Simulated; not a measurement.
All numbers below come from DFT PBE, scalar-relativistic, plane waves, PAW. All cells share a 420 eV cutoff and Γ-centred k meshes spaced about 0.3 Å⁻¹ or finer (0.25 for metals, 2π included). No spin polarisation.

All energies are static (0 K, no zero-point motion).

Two forms of NbAl4Ga2 were relaxed alike.

A.

```yaml
crystal:
  lattice:
    - [2.33367, -8.62774, 0.00000]
    - [2.33367, 8.62774, 0.00000]
    - [0.00000, 0.00000, 2.86782]
  atoms:
    - { symbol: Al, position: [0.85308, 0.14692, 0.50000] }
    - { symbol: Al, position: [0.14692, 0.85308, 0.50000] }
    - { symbol: Al, position: [0.71254, 0.28746, 0.00000] }
    - { symbol: Al, position: [0.28746, 0.71254, 0.00000] }
    - { symbol: Nb, position: [0.00000, 0.00000, 0.00000] }
    - { symbol: Ga, position: [0.57247, 0.42753, 0.50000] }
    - { symbol: Ga, position: [0.42753, 0.57247, 0.50000] }
```

B.

```yaml
crystal:
  lattice:
    - [5.45033, 0.00000, 0.00000]
    - [-2.72517, 4.72013, 0.00000]
    - [0.00000, 0.00000, 5.25960]
  atoms:
    - { symbol: Al, position: [0.50000, 0.00000, 0.50000] }
    - { symbol: Al, position: [0.00000, 0.50000, 0.50000] }
    - { symbol: Al, position: [0.50000, 0.50000, 0.50000] }
    - { symbol: Al, position: [0.00000, 0.00000, 0.00000] }
    - { symbol: Nb, position: [0.00000, 0.00000, 0.50000] }
    - { symbol: Ga, position: [0.33333, 0.66667, 0.00000] }
    - { symbol: Ga, position: [0.66667, 0.33333, 0.00000] }
```

**Question.** Which form is favoured at zero pressure, and by what margin per atom?

**Answer.** A is lower, by 166 meV/atom. A has space group Cmmm (No. 65), 16.5 Å³/atom and no gap on its mesh; B has space group P6/mmm (No. 191), 19.3 Å³/atom and no gap. Counting all near atoms (those within 1.25 times the shortest distance at each site; a plus sign parts nearer from farther groups; a slash parts the counts of unlike sites), A has Nb 14, Al 12, Ga 11 and B has Nb 8, Al 2+6/6+4, Ga 12. The denser one is the lower, and pressure would at first widen the difference. In A, around Al on its first site lie 2 Ga at 2.66 Å, 8 Al at 2.82–2.96 Å and 2 Nb at 2.91 Å; around Nb lie 2 Nb at 2.87 Å, 4 Al at 2.91 Å and 8 Ga at 3.01 Å; Ga has 1 Ga at 2.50 Å, 4 Al at 2.66–2.81 Å, 2 Ga at 2.87 Å and 4 Nb at 3.01 Å; 1 more site not described. In B, Al on a site of symmetry mmm is surrounded by 2 Nb at 2.73 Å, 4 Al at 2.73 Å and 4 Ga at 3.06 Å; around Nb lie 8 Al at 2.63–2.73 Å; around Ga lie 9 Al at 3.06–3.15 Å and 3 Ga at 3.15 Å; 1 more site not described. Both come from trial cells of a structure search, whose lowest cell (I4/mmm, 17.6 Å³/atom) lies 62 meV/atom below the lower of the two.

Trial moments fell under 0.15 μB along the way in Cmmm and P6/mmm; another start might hold them. With atoms moved at random, A came back. B had no clear such test and can be a saddle point. Some candidate types were left out of the draw beforehand, so a known form may be missing.

Wall times with 7 atoms in the input, where recorded: PBE single point (2 runs), 9.4 to 12 s each; PBE cell relaxation (3 runs), 14 to 80 s each. They ran on one thread of Intel Xeon 6975P-C (Granite Rapids). Launch command: `dft run input.yaml --threads 1 --pin off --max-ram 2560MiB --backend cpu --events-out ev --progress --plain --runs-dir out`. Each time covers all that its run computed. The hosts were shared, so the times are rough. The program was a development build.
